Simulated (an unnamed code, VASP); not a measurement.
One calculation of Fe, two programs

```xyz
1
Lattice="-1.3498 1.3498 1.3498 1.3498 -1.3498 1.3498 1.3498 1.3498 -1.3498" Properties=species:S:1:pos:R:3 pbc="T T T"
Fe    0.0000    0.0000    0.0000
```

Alike in both runs: task single point; functional LDA; k mesh 4 × 4 × 4; occupations fermi-dirac, width 0.1 eV; no spin polarisation.

|  | VASP | unnamed code |
| --- | --- | --- |
| version | VASP 6.6.1 | unnamed code |
| potentials or method | VASP PAW LDA potentials, release 64 (Fe) | plane waves (420 eV) with PAW, scalar-relativistic |
| plane-wave cutoff (eV) | 520 | 420 |
| valence electrons in the cell | 8 | 16 |

```tsv
	VASP	unnamed code	unnamed code less VASP
pressure (GPa)	0.3	0.3	-0.01
```

The two sets of potentials don't hold the same shells in valence. The unnamed code warned: «pseudo_functional_mismatch».

Caveats: the k mesh is coarse (spacing up to 0.82 Å⁻¹), so the values aren't converged; the run has no spin polarisation. Spin polarisation is off, so any magnetic state and its effect on volume and gap are missing.

Time and hardware:

- unnamed code: 0.24 s of wall time on 2 threads of an Arm Neoverse V2, started by `dft run input.yaml --threads 2 --pin off --max-ram 5120MiB --backend cpu --events-out ev --progress --plain --runs-dir out`.

Each run was timed once on a host shared with other jobs, which can slow it. A time includes anything else that the run computed. The unnamed code was a development build. These times show the scale of the cost.
